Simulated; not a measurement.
**BaMg₂P₂ in 4 trial structures**

BaMg₂P₂ was placed in 4 structures, borrowed from other compounds or built from prototypes, and relaxed with PBEsol and then r2SCAN+rVV10 in a plane-wave code, symmetry kept. Energies are static, from a final single point; gaps are the least over its mesh and special points. Simulated, non-magnetic, generated structures, which need not be known phases.

```
                 start   ends in  volume (Å³/atom)  energy, r2SCAN+rVV10 (meV/atom)  gap, r2SCAN+rVV10 (eV)     shaken (PBEsol)
 NbSe2Cl2 type (No. 2)      Fddd             25.17                               57                    1.26          not tested
CaBe2N2 type (No. 140)    I4/mcm             25.48                              263                    0.76          not tested
         CaAl2Si2 type     P-3m1             24.90                                0                    1.45  returns (10 atoms)
BaAg2O2 type (No. 141)  I4_1/amd             29.05                              428                    0.81          not tested
```
Energies count from the lowest cell; the last column tells what a randomly displaced small cell does when relaxed without symmetry, which tests only the distortions that fit it.

Of the symmetric cells the lowest is the one started from CaAl2Si2 type, which ends in P-3m1 (No. 164), 57 meV an atom below the next (NbSe2Cl2 type (No. 2)). Other structures, not tried here, could lie lower.

The cells in order of energy (the first three):
- CaAl2Si2 type: P-3m1, 24.90 Å³ an atom. Around Ba lie 6 P at 3.27 Å; around Mg lie 4 P at 2.62–2.63 Å; around P lie 4 Mg at 2.62–2.63 Å and 3 Ba at 3.27 Å.
- NbSe2Cl2 type (No. 2): Fddd, 25.17 Å³ an atom. Ba has 6 P at 3.22–3.53 Å; Mg has 4 P at 2.53–2.61 Å; P has 4 Mg at 2.53–2.61 Å and 3 Ba at 3.22–3.53 Å.
- CaBe2N2 type (No. 140): I4/mcm, 25.48 Å³ an atom. Ba is surrounded by 8 P at 3.58 Å and 2 Ba at 3.75 Å and 8 Mg at 3.77 Å; Mg is surrounded by 3 P at 2.40–2.46 Å and 4 Ba at 3.77 Å; P is surrounded by 3 Mg at 2.40–2.46 Å and 4 Ba at 3.58 Å.

The lowest symmetric cell:
```yaml
crystal:
  lattice:
    - [4.35520, 0.00000, 0.00000]
    - [-2.17760, 3.77172, 0.00000]
    - [0.00000, 0.00000, 7.57907]
  atoms:
    - { symbol: Ba, position: [0.00000, 0.00000, 0.00000] }
    - { symbol: Mg, position: [0.33333, 0.66667, 0.62284] }
    - { symbol: Mg, position: [0.66667, 0.33333, 0.37716] }
    - { symbol: P, position: [0.33333, 0.66667, 0.27685] }
    - { symbol: P, position: [0.66667, 0.33333, 0.72315] }
```

Spin-orbit coupling is left out.

Wall-clock times with 5 to 10 atoms in the input: r2SCAN+rVV10 single point (4 runs), 11 to 48 s each; PBEsol relaxation (5 runs), 13 s to 4.3 min each; r2SCAN+rVV10 relaxation (4 runs), 21 s to 2 min each. They ran on 2 to 4 threads of Arm Neoverse V2 or Intel Xeon 6975P-C (Granite Rapids). Launch command of the longest: `dft run input.yaml --threads 4 --pin off --max-ram 4608MiB --backend cpu --events-out ev --progress --plain --runs-dir out`. This isn't a like-for-like benchmark. The hosts were shared with other jobs. The program was a development build.
